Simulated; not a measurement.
An ordered 4-atom cell of Cd2SeS on the rocksalt lattice (P4/mmm), relaxed with r2SCAN: 10 runs, each a construction of maximally localised Wannier functions. Space group P4/mmm (No. 123), tetragonal; a = 3.944 Å, c = 5.568 Å in the conventional setting, 21.65 Å³ an atom. S is surrounded by 6 Cd at 2.78–2.79 Å; Cd is surrounded by 2 S at 2.78 Å and 4 Se at 2.79 Å; Se is surrounded by 6 Cd at 2.78–2.79 Å; Cd is surrounded by 2 Se at 2.78 Å and 4 S at 2.79 Å. Spin-unpolarised throughout. Whether this structure exists isn't addressed.

```xyz
4
Lattice="3.9439 0.0000 0.0000 0.0000 3.9439 0.0000 0.0000 0.0000 5.5677" Properties=species:S:1:pos:R:3 pbc="T T T"
S     0.0000    0.0000    0.0000
Cd    0.0000    0.0000    2.7839
Se    1.9720    1.9720    2.7839
Cd    1.9720    1.9720    0.0000
```

Windows count from the top of the filled bands, or the Fermi level where a functional gives no gap; a dash means that no such window was set (without an outer window there is no disentanglement).

| functional | SCF mesh | trial orbitals | functions | mesh | window (eV) | frozen (eV) | Ω total (Å²) | Ω invariant (Å²) | largest spread (Å²) | least projectability | interpolation miss of the model's filled bands (eV, to the nearest computed level) |
| --- | --- | --- | --- | --- | --- | --- | --- | --- | --- | --- | --- |
| PBE | 6×6×4 | S s, S p, Se s, Se p | 8 | 4×4×2 | – | – | 17.89 | 15.73 | 2.37 | 0.73 | 0.439 |
| PBE | 6×6×4 | S s, S p, Se s, Se p | 8 | 6×6×4 | – | – | 20.40 | 18.28 | 2.71 | 0.73 | 0.125 |
| PBE | 6×6×4 | S p, Se p | 6 | 4×4×4 | – | – | 17.91 | 17.57 | 3.29 | 0.70 | 0.299 |
| PBE | 6×6×4 | Cd d, S p, Se p | 16 | 4×4×4 | – | – | 21.65 | 20.76 | 2.75 | 0.74 | 0.299 |
| r2SCAN | 6×6×4 | S s, S p, Se s, Se p | 8 | 4×4×4 | – | – | 18.26 | 16.26 | 2.40 | 0.76 | 0.233 |
| r2SCAN | 6×6×4 | Cd d, S p, Se p | 16 | 4×4×4 | – | – | 20.81 | 20.05 | 2.61 | 0.76 | 0.228 |
| HSE06 | 4×4×4 | S s, S p, Se s, Se p | 8 | 4×4×4 | – | – | 17.89 | 15.93 | 2.35 | 0.74 | – |

Question: Estimate from these rows what the further settings give.
```json
{"functional": "PBE", "SCF mesh": "6×6×4", "trial orbitals": "Cd d", "functions": "10", "mesh": "4×4×4", "window (eV)": "–", "frozen (eV)": "–"}
{"functional": "r2SCAN", "SCF mesh": "6×6×4", "trial orbitals": "Cd d", "functions": "10", "mesh": "4×4×4", "window (eV)": "–", "frozen (eV)": "–"}
{"functional": "PBE", "SCF mesh": "6×6×4", "trial orbitals": "S s, S p, Se s, Se p", "functions": "8", "mesh": "4×4×4", "window (eV)": "–", "frozen (eV)": "–"}
```

Answer:
```tsv
functional	SCF mesh	trial orbitals	functions	mesh	window (eV)	frozen (eV)	Ω total (Å²)	Ω invariant (Å²)	largest spread (Å²)	least projectability	interpolation miss of the model's filled bands (eV, to the nearest computed level)
PBE	6×6×4	Cd d	10	4×4×4	–	–	9.11	9.02	1.28	0.78	0.054
r2SCAN	6×6×4	Cd d	10	4×4×4	–	–	8.91	8.83	1.26	0.77	0.055
PBE	6×6×4	S s, S p, Se s, Se p	8	4×4×4	–	–	19.17	17.08	2.52	0.73	0.303
```

For S s, S p, Se s, Se p with PBE the spread goes 17.89 Å² (4×4×2), 19.17 Å² (4×4×4), 20.40 Å² (6×6×4).

Spin-orbit coupling is left out.

Time and hardware: 10 timed runs behind this (inputs of 4 atoms) took 3.9 s to 2.2 min of wall time each (median 4.9 s), on 4 threads of Arm Neoverse V1. Launch command: `dft run input.yaml --threads 4 --pin off --max-ram 3686MiB --backend cpu --events-out ev --progress --plain --runs-dir out`. The hosts were shared with other jobs. The program was a development build.
